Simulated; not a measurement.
The elements of this relaxed trial crystal are hidden behind letters.

```
lattice vectors (Å)
   7.1569    0.0000    0.0000
  -3.5785    6.1981    0.0000
   0.0000    0.0000    5.2822
fractional positions
X 0.1773 0.3547 0.2500
X 0.1773 0.8227 0.2500
X 0.6453 0.8227 0.2500
X 0.8227 0.6453 0.7500
X 0.8227 0.1773 0.7500
X 0.3547 0.1773 0.7500
Z 0.3333 0.6667 0.7500
Z 0.6667 0.3333 0.2500
```

The calculation used an electronic-structure code, DFT PBE, scalar-relativistic, plane waves, PAW. Plane waves to 420 eV, a 6×6×8 mesh through Γ for the 8-atom cell and 0.10 eV Gaussian smearing; no spin polarisation.

- Space group: P6_3/mmc (No. 194)
- Conventional cell: a = 7.157 Å, c = 5.282 Å
- Volume per atom: 29.29 Å³
- Density: 3.21 g/cm³
- Energy over the elements: −0.21 eV/atom
- Gap on the 6×6×8 mesh of the 8-atom cell: 0 eV (a metal)

Energies are uncorrected and count from the elements' standard states at the same level.

Q: X is an s-block element of period 4 and Z is a d-block element of period 5. Which elements are they?

A: X = Ca, Z = Pd, so the formula is Ca3Pd, here in the Ni3Sn (D0_19) type. Density times volume gives a mean mass of 3.21 × 29.29/1.6605 = 56.6 u per atom, and this set has 56.7 u. Among the elements that the hints allow, noble gases aside, only these give it. Ca has 2 Pd at 3.27 Å, 6 Ca at 3.35–3.44 Å, 2 Pd at 3.58 Å and 2 Ca at 3.81 Å; Pd is surrounded by 6 Ca at 3.27 Å and 6 Ca at 3.58 Å.

A structure relaxed within its symmetry needn't be a true minimum.

Wall times with 8 atoms in the input, where recorded: PBE single point (2 runs), 4.4 to 18 s each; PBE cell relaxation, 1.9 min. They ran on one thread of Intel Xeon Platinum 8581C (Emerald Rapids). Launch command: `dft run input.yaml --threads 1 --pin off --max-ram 2560MiB --backend cpu --events-out ev --progress --plain --runs-dir out`. This isn't a like-for-like benchmark. The hosts were shared, and the program was a development build.
